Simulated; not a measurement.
Computed with DFT PBE, scalar-relativistic, plane waves, PAW. Cutoff 420 eV, Γ-centred meshes of about 0.25 Å⁻¹ or finer for metals and 0.3 Å⁻¹ for insulators (2π included), Gaussian smearing. No spin polarisation.

These are static total energies at zero pressure.

Compare these two cells of K₃HF₄, each relaxed at this level.

1.

```
K H F
1.0
     4.42425   -4.96838    0.00000
     4.42425    4.96838    0.00000
     0.00000    0.00000    4.11728
K H F
3 1 4
Direct
  0.00000 0.50000 0.00000
  0.50000 0.50000 0.50000
  0.50000 0.00000 0.00000
  0.00000 0.00000 0.50000
  0.34648 0.65352 0.00000
  0.86825 0.86825 0.50000
  0.65352 0.34648 0.00000
  0.13175 0.13175 0.50000
```

2.

```
K H F
1.0
     3.63516    2.09876    3.11202
    -3.63516    2.09876    3.11202
     0.00000   -4.19752    3.11202
K H F
3 1 4
Direct
  0.25094 0.75959 0.25094
  0.25094 0.25094 0.75959
  0.75959 0.25094 0.25094
  0.86330 0.86330 0.86330
  0.26187 0.26187 0.26187
  0.75963 0.09410 0.75963
  0.75963 0.75963 0.09410
  0.09410 0.75963 0.75963
```

Question: Which is lower in energy, and by how much?

Answer: Cell 1 is lower, by 39 meV/atom. Cell 1 has space group Cmmm (No. 65), 22.6 Å³/atom and a gap of 4.73 eV on its mesh; cell 2 has space group R3m (No. 160), 17.8 Å³/atom and a gap of 5.41 eV. Counting F or H atoms around K (for each partner element, those within 1.25 times its shortest distance or 1.15 times the sum of covalent radii, where it is the nearest in units of that sum or under 1.3; a plus sign parts groups by distance over the sum of covalent radii; a slash parts the counts of unlike sites), cell 1 has K 2/4 and cell 2 has K 6+1. The lower one is the more open, so pressure narrows the difference. Both come from trial cells of a structure search, whose lowest cell (Pm, 17.7 Å³/atom) lies 91 meV/atom below the lower of the two.

Kohn–Sham gaps at this level usually fall short of measured ones. With hydrogen, zero-point motion can shift such differences by 10 meV/atom or more. With atoms moved at random, cell 1 went lower on a coarse mesh, which no converged run confirmed. Other cells relaxed within their symmetry can be saddle points. Some types were kept out of the candidates beforehand, so the set may lack a known form.

Time and hardware: 3 of the runs behind this (PBE cell relaxation; inputs of 8 atoms) needed 73 s to 2.4 min of wall time each, on one thread of Intel Xeon Platinum 8259CL (Skylake/Cascade Lake). Launch command: `dft run input.yaml --threads 1 --pin off --max-ram 2560MiB --backend cpu --events-out ev --progress --plain --runs-dir out`. The hosts were shared with other jobs. The program was a development build.
